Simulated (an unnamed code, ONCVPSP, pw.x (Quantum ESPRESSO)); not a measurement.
**Equation-of-state test of one ONCV potential (titanium (Ti))**

Ti (Z = 22), optimised norm-conserving Vanderbilt (ONCV), made with ONCVPSP 4.0.1.1 (patched build) (PBE, scalar-relativistic). Core [Ne], reference 3s2 3p6 3d2 4s2. Waves: 3s+4s: rc 1.50 bohr, ncon 3, nbas 6, qcut 9.3 1/bohr, 2 projectors; 3p: rc 1.05 bohr, ncon 4, nbas 8, qcut 9.4 1/bohr, 1 projector; 3d: rc 1.85 bohr, ncon 4, nbas 9, qcut 9.1 1/bohr, 2 projectors, debl 2.2 Ha. Local part: polynomial inside 0.90 bohr (lpopt 5, dvloc0 0 Ha). Core correction: none.

Crystal test: fcc Ti in pw.x 7.5, no spin, 14³ k-points, Fermi–Dirac smearing 0.01 Ry, cutoffs 105/420 Ry. The reference is all-electron LAPW (unnamed code) with the same functional, mesh and smearing; V0 and B0 come from Birch–Murnaghan fits to the pressures at five volumes. Errors are pseudo minus all-electron; Δ is the rms difference of the E(V) curves that follow from these fits, minima aligned, over ±6 % about the mean V0. Mesh and smearing are coarse, so the numbers serve the comparison and aren't converged zero-temperature values; the lattice is a test structure that the element need not adopt.

All-electron: a0 = 4.119 Å (V0 = 17.47 Å³/atom), B0 = 106.1 GPa.

How far does the potential miss the all-electron equation of state?

mean pressure error (GPa): -0.07; a0 (Å): 4.118; a0 error (%): -0.02; B0 error (%): +0.1; Δ (meV/atom): 0.3.

```tsv
V (Å³/atom)	P all-electron (GPa)	P pseudo (GPa)
16.608	5.83	5.75
17.045	2.70	2.62
17.482	-0.10	-0.17
17.919	-2.60	-2.67
18.356	-4.83	-4.90
```

At the middle volume, how do free energy and pressure move when the wave cutoff is lowered (ecutrho kept at four times it)?

```
cutoff (Ry)  shift of F (meV/atom)  shift of P (GPa)
         47                 +805.5            -25.31
         63                 +179.0             -6.16
         84                  +14.6             -1.25
```

The run at the middle volume (104 k-points, 7 iterations) took about 55 s on one core of a shared host (Neoverse-N1, 64 threads, 124 GiB, load 40).
